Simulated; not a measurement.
## Is this CsAu structure a true minimum?

The cell was relaxed from a distorted copy of a database structure.

Level of theory: DFT PBE, scalar-relativistic, plane waves, PAW. Settings: cutoff 420 eV, Γ-centred mesh 6×6×6 on the computed 2-atom cell, Gaussian smearing of 0.02 eV; no spin polarisation.

The cell below (2 atoms, space group Pm-3m (No. 221)) is relaxed within its symmetry.

```yaml
crystal:
  lattice:
    - [4.37432, 0.00000, 0.00000]
    - [0.00000, 4.37432, 0.00000]
    - [0.00000, 0.00000, 4.37432]
  atoms:
    - { symbol: Cs, position: [0.50000, 0.50000, 0.50000] }
    - { symbol: Au, position: [0.00000, 0.00000, 0.00000] }
```

For the test a repeat of it with 8 atoms (edges 4.37, 8.75, 8.75 Å) was strained at random (σ = 1.5 % a component), the atoms were moved at random (σ = 0.15 Å), and all was relaxed again on a coarse 4×2×2 mesh (in the run’s order of axes) with 0.10 eV smearing, with no symmetry imposed.

These runs have no spin–orbit coupling, which can matter for Au.

Q: Does it come back?

A: It returns, within 1 meV/atom of the unmoved cell on that mesh and with the same symmetry when read at 0.1 Å (P-1 at 0.01 Å, so small strains and shifts remain). No instability shows in this cell; modes of other wave vectors, which need another repeat, aren't tested.

Wall-clock times, where recorded: PBE single point (8 atoms), 10 s; PBE cell relaxation (2 runs, 2 to 8 atoms), 4.6 s to 1.9 min each. They ran on one thread of Intel Xeon at 2.7 GHz. Launch command: `dft run input.yaml --threads 1 --pin off --max-ram 2560MiB --backend cpu --events-out ev --progress --plain --runs-dir out`. Each time covers all that its run computed. The hosts were shared, and the program was a development build.
